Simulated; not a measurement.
**SrTe (CsCl-type structure)**

Level of theory: DFT, r²SCAN, scalar-relativistic, no spin polarisation; plane waves to 500 eV with PAW datasets, Γ-centred 8×8×8 mesh, 0.05 eV Gaussian smearing. The datasets are the program's generated set soft_2.

```
CELL_PARAMETERS angstrom
4.07749 0.00000 0.00000
0.00000 4.07749 0.00000
0.00000 0.00000 4.07749
ATOMIC_POSITIONS crystal
Sr 0.00000 0.00000 0.00000
Te 0.50000 0.50000 0.50000
```

This is a trial structure: the heavier alkaline earths' oxides and chalcogenides take the rock-salt structure.

Cell and atoms are those of this level's equilibrium.

Elastic constants come from the stress of slightly strained cells with relaxed atoms, in GPa, Voigt order xx, yy, zz, yz, xz, xy in the Cartesian frame of the vectors above.

(1) Give the elastic tensor.

Answer:

(1) 
```
106.8   3.9   3.9   0.0   0.0   0.0
  3.9 106.8   3.9   0.0   0.0   0.0
  3.9   3.9 106.8   0.0   0.0   0.0
  0.0   0.0   0.0   3.9   0.0   0.0
  0.0   0.0   0.0   0.0   3.9   0.0
  0.0   0.0   0.0   0.0   0.0   3.9
```

Task: Is the crystal mechanically stable, and what are its polycrystalline moduli?

Result: Stable against homogeneous strain: the smallest eigenvalue of the tensor is 3.9 GPa. Hill averages: K = 38 GPa, G = 14.5 GPa, E = 39 GPa, ν = 0.33.

For a cubic crystal three numbers say it all: C11 = 106.8, C12 = 3.9, C44 = 3.9 GPa. K = (C11 + 2C12)/3 = 38.2 GPa. The two shear moduli are C44 and C′ = (C11 − C12)/2 = 51.5 GPa, so Zener's ratio C44/C′ is 0.08: the crystal is stiffest along ⟨100⟩ and softest along ⟨111⟩. The Cauchy pressure C12 − C44 is 0.0 GPa; pair forces would make it zero if every atom sat on a centre of inversion, as here.

The equation of state, an independent route, gives B0 = 38 GPa, against 38 GPa here.

These numbers lack spin–orbit coupling.

Wall times with 2 atoms in the input, where recorded: r2SCAN single point (6 runs), 5.4 to 24 s each; r2SCAN elastic-constant run, 58 s. They ran on 2 threads (processor not recorded). Launch command: `dft run input.yaml --threads 2 --pin off --max-ram 2662MiB --backend cpu --events-out ev --progress --plain --runs-dir out`. Each time covers all that its run computed. The program was a development build.
